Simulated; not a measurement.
## Te3W: from a trial structure to a relaxed crystal

The calculation used DFT PBE, scalar-relativistic, plane waves, PAW. Cutoff 420 eV, Γ-centred k mesh, Gaussian smearing, no spin polarisation in the final step.

The start puts Te3W on the BiF3 (D0_3) structure type (Fm-3m, No. 225), with W in place of Bi, Te in place of F, at a guessed volume.

```
Te W
1.0
     0.00000    4.03138    4.03138
     4.03138    0.00000    4.03138
     4.03138    4.03138    0.00000
Te W
3 1
Direct
  0.50000 0.50000 0.50000
  0.25000 0.25000 0.25000
  0.75000 0.75000 0.75000
  0.00000 0.00000 0.00000
```

Cell and atoms relax at zero pressure; the relaxation can't lower the symmetry of the start. After a coarse first stage the cell is made exact in the group found at 0.06 Å.

Energies over the elements count from the elements' standard structures at the same level, with no empirical corrections.

(1) What does it relax into?

(2) What are its volume, energy, density and gap?

## Answers

(1) It keeps Fm-3m (No. 225). The result has the BiF3 (D0_3) structure. Conventional cell: a = 7.151 Å. Te on Wyckoff site b (1 atom of the primitive cell) is coordinated by 8 Te at 3.10 Å and 6 W at 3.58 Å; around Te on Wyckoff site c (2 atoms of the primitive cell) lie 4 Te at 3.10 Å, 4 W at 3.10 Å and 6 Te at 3.58 Å; around W lie 8 Te at 3.10 Å and 6 Te at 3.58 Å.

```xyz
4
Lattice="0.0000 3.5757 3.5757 3.5757 0.0000 3.5757 3.5757 3.5757 0.0000" Properties=species:S:1:pos:R:3 pbc="T T T"
Te    3.5757    3.5757    3.5757
Te    1.7879    1.7879    1.7879
Te    5.3636    5.3636    5.3636
W     0.0000    0.0000    0.0000
```

(2) The volume per atom is 22.86 Å³. The density is 10.29 g/cm³ and the energy over the elements is 0.88 eV/atom. The gap on the 12×12×12 mesh is 0 eV (a metal).

The final run used a 12×12×12 mesh on its 4-atom cell and 0.10 eV smearing. The k mesh leaves about 4 meV/atom of noise in metals. Spin–orbit coupling is left out. A structure relaxed within its symmetry needn't be a true minimum.

Cost: 3 runs of about 1.1 core-minutes in all, on Arm Neoverse V2 (shared hosts).